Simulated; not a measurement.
TaAg7S6: ¹⁸¹Ta nuclear quadrupole resonance

Cell: a COD entry (perhaps calculated rather than measured), ions relaxed with PBE at fixed cell.

Space group Pc (No. 7); a = 7.4530, b = 7.4026, c = 12.9016 Å, β = 125.22°.

```csv
site,Wyckoff,site symmetry,x,y,z
Ta,2a,1,0.0039,0.7470,0.4985
Ag3,2a,1,0.4797,0.9194,0.2124
Ag5,2a,1,0.8452,0.6126,0.1488
Ag7,2a,1,0.0568,0.7138,0.0271
Ag9,2a,1,0.4241,0.5122,0.2392
Ag11,2a,1,0.7070,0.9654,0.9887
Ag13,2a,1,0.3650,0.5365,0.4385
Ag15,2a,1,0.2545,0.8315,0.7920
S17,2a,1,0.3837,0.7553,0.6122
S19,2a,1,0.8938,0.0031,0.3742
S21,2a,1,0.2308,0.7672,0.2649
S23,2a,1,0.8540,0.5138,0.3539
S25,2a,1,0.4790,0.7728,0.0255
S27,2a,1,0.8686,0.7442,0.6212
```

One atom of each set is listed.

The numbers come from a DFT calculation (r2SCAN, plane waves and PAW, scalar-relativistic, 500 eV cutoff, Γ-centred 5×4×3 k-points, Fermi–Dirac smearing 0.02 eV).

¹⁸¹Ta: I = 7/2, Q = 3170 mb (year-2017 value). Static lattice, zero field.

Problem. At which frequencies do the ¹⁸¹Ta NQR lines lie?

Solution. For I = 7/2 and η = 0 the lines are |C_Q|/14 times 1, 2 and 3; η shifts the lowest up most. At large η the states mix, and weaker lines appear at sums of the main ones; lines under 5 % of the strongest are left out.

```
site  atoms  V_zz (10²¹ V/m²)  C_Q (MHz)     η      line frequencies (MHz)
  Ta      2             10.80        828  0.73  107.5, 126.2, 167.2, 233.7
```

The largest force is 0.3 eV/Å, so the atoms aren't at the calculated equilibrium and relaxing them would move these values. Without spin–orbit coupling the gradients at and beside Ta can be off by some per cent, at some sites by more. With these PAW files V_zz is typically within 2 to 3 % of all-electron values, but misses above 10 % occur on Ta.

The run took 4.8 min of wall time (19 min of CPU time) and 5.5 GiB at its peak, on 4 threads of Arm Neoverse V2 (aarch64; 8 cores open to the job, memory cap 8.0 GiB, no GPU), a shared host with a load of 0.6 a core.
